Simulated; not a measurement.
# Structure relaxation of Be₃Cl

The calculation used an electronic-structure code, DFT PBE, scalar-relativistic, plane waves, PAW.

The start puts Be₃Cl on the sites of a reported K3N cell (P6_3/mcm, No. 193), with Cl in place of N, Be in place of K, at a guessed volume.

Input of the last, converged step (default PAW datasets):

```yaml
crystal:
  lattice:
    - [3.7902208305, 0.0, 0.0]
    - [-1.8951104153, 3.2824275252, 0.0]
    - [0.0, 0.0, 8.8290245552]
  atoms:
    - { symbol: Be, position: [0.3382537641, 0.0, 0.25] }
    - { symbol: Be, position: [0.3382537641, 0.3382537641, 0.75] }
    - { symbol: Be, position: [0.0, 0.3382537641, 0.25] }
    - { symbol: Be, position: [0.6617462359, 0.0, 0.75] }
    - { symbol: Be, position: [0.6617462359, 0.6617462359, 0.25] }
    - { symbol: Be, position: [0.0, 0.6617462359, 0.75] }
    - { symbol: Cl, position: [0.0, 0.0, 0.0] }
    - { symbol: Cl, position: [0.0, 0.0, 0.5] }
basis:
  ecutwfc: 420
kpoints:
  mp_grid: { grid: [12, 12, 4] }
hamiltonian:
  xc: pbe
scf:
  occupations: { method: gaussian, width: 0.1 }
output:
  forces: true
  stress: true
  eigenvalues: true
  write_density: true
  write_potential: true
  elf: true
  volumetric_format: npy
relax:
  adjacent_minimum: "off"
  f_tol: 0.01
  max_steps: 80
  cell: { stress_tol: 0.05 }
```

Launched as:

```bash
dft run input.yaml --threads 1 --pin off --max-ram 2560MiB --backend cpu --events-out ev --progress --plain --runs-dir out
```

Time: 22 s on 1 thread of Intel(R) Xeon(R) 6975P-C (Granite Rapids), on a shared host, peak memory 0.48 GiB.

End of the output:

```
SCF converged after 5 iterations
Free energy (F): -2714.072468 eV
Harris-Foulkes:  -2714.072468 eV  (|F-HF|=6.82e-12)
Internal energy: -2714.055326 eV  (E = F + TS)
E sigma→0 (E₀):  -2714.063897 eV
Entropy (-TS):   -0.017143 eV (-2.143 meV/atom)
Fermi energy:    4.753123 eV
--- Per-component energies (eV) ---
  E_band       = -27.916663
  E_kinetic    = 432.771003
  E_local      = -504.739845  (includes V_loc(G=0)·N_el)
  E_nonlocal   = 87.207342
  E_hartree    = 159.516916
  E_xc         = -326.489000
  E_vxc        = -360.467560  (∫ρ·V_xc dr)
  E_paw        = -1675.414794  (= ΣΔE_a)
  E_vpaw       = -1.721650  (= ΣTr[D̂ρ^β])
  E_aug_tail   = 0.000182  (compensation charges beyond the density's cutoff)
  E_ewald      = -886.907130
  E_smearing   = -0.017143  (= −TS)
  E_closure    =  0.000000  (closes the sum)
  Σ components = -2714.072468   (vs F -2714.072468, Δ=0.00e0)
--- Forces (eV/Å), atoms counted from 1 ---
  atom   1  Be     0.00195702     0.00000000     0.00000000
  atom   2  Be     0.00097851     0.00169483     0.00000000
  atom   3  Be    -0.00097851     0.00169483     0.00000000
  atom   4  Be    -0.00195702     0.00000000     0.00000000
  atom   5  Be    -0.00097851    -0.00169483     0.00000000
  atom   6  Be     0.00097851    -0.00169483     0.00000000
  atom   7  Cl     0.00000000     0.00000000     0.00000000
  atom   8  Cl     0.00000000     0.00000000     0.00000000
  max |Σ_I F_I| component: 3.73e-17 eV/Å
--- Stress (GPa, compression-positive) ---
        0.032540       0.000000       0.000000
        0.000000       0.032540       0.000000
        0.000000       0.000000       0.032367
  P = ⅓ Tr σ = 0.0325 GPa (0.325 kbar)
--- Relaxed structure (3 steps of the walk, 3 accepted, 1 SCFs on fresh bases) ---
  F+E_penalty+E_count = -2714.07246844 eV   max|allowed force component| = 1.957e-3 eV/Å   (the final SCF, on the basis selected at the relaxed cell)
  cell:  # Å, volume = 110.3300 Å³
    - [3.782247, 0.000000, 0.000000]
    - [-1.891124, 3.275522, 0.000000]
    - [0.000000, 0.000000, 8.905599]
  atoms:
    - { symbol: Be, position: [0.334875, 0.000000, 0.25] }
    - { symbol: Be, position: [0.334875, 0.334875, 0.750000] }
    - { symbol: Be, position: [0.000000, 0.334875, 0.25] }
    - { symbol: Be, position: [0.665125, 0.000000, 0.750000] }
    - { symbol: Be, position: [0.665125, 0.665125, 0.25] }
    - { symbol: Be, position: [0.000000, 0.665125, 0.750000] }
    - { symbol: Cl, position: [0.000000, 0.000000, 0.000000] }
    - { symbol: Cl, position: [0.000000, 0.000000, 0.5] }
```

Absolute energies hang on the potentials; compare differences alone.

The result has space group P6_3/mcm (No. 193). Around Be lie 6 Be at 2.18–2.19 Å and 2 Cl at 2.56 Å; Cl is coordinated by 6 Be at 2.56 Å.

Against the elements it lies at 0.18 eV/atom. Formation energies are uncorrected and refer to the elements' standard structures at the same level (Cl₂ as a molecule).

For metals, differences of a few meV/atom aren't resolved.

A structure relaxed within its symmetry needn't be a true minimum.